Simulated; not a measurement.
## Structures of Zr3P: which is lowest?

Plane-wave DFT with scalar-relativistic PAW potentials, cutoff 420 eV, Γ-centred meshes chosen by cell and gap, Gaussian smearing with energies taken to zero width. Every cell was relaxed (cell and atoms) in a run of its own, within the symmetry of its start. Functional: PBE.

Relaxed structures (starts from databases or built by putting these elements on another compound's sites):
A. I4/mmm, 4 atoms in the computed cell, a = 4.109 Å, c = 9.350 Å; sites (symmetry × multiplicity) Zr -4m2 × 4 + 4/mmm × 2, P 4/mmm × 2; start: built
B. Pm-3m, 4 atoms in the computed cell, a = 4.255 Å; sites (symmetry × multiplicity) Zr 4/mm.m × 3, P m-3m × 1; start: built
C. P6_3/mmc, 8 atoms in the computed cell, a = 4.722 Å, c = 8.161 Å; sites (symmetry × multiplicity) Zr -6m2 × 2 + 3m. × 4, P -6m2 × 2; start: built

Problem. Rank them by energy. Could pressure change the order?

Solution.
| structure | group | E − E(lowest) (meV/atom) | V (Å³/atom) | gap on mesh (eV) |
| --- | --- | --- | --- | --- |
| C | P6_3/mmc | 0.0 | 19.70 | 0.00 |
| B | Pm-3m | 29.0 | 19.25 | 0.00 |
| A | I4/mmm | 108 | 19.74 | 0.00 |

C is lowest, 29 meV/atom under B. The two lowest differ in volume by under 3 %, too little for a first-order estimate of what pressure does to that pair (other pairs aren't weighed here); with rigid cells even 3 % in favour of the higher one would need about 8 GPa. Other structures may lie lower than all of these, and vibrations aren't counted.

Run times: 3 timed runs behind this (PBE cell relaxation; inputs of 4 to 8 atoms) took 57 s to 3.7 min of wall time each, on one thread of AMD EPYC 7R43 (Zen 3) or Arm Neoverse V1. Launch command: `dft run input.yaml --threads 1 --pin off --max-ram 2560MiB --backend cpu --events-out ev --progress --plain --runs-dir out`. The hosts were shared, so the times are rough. The program was a development build.
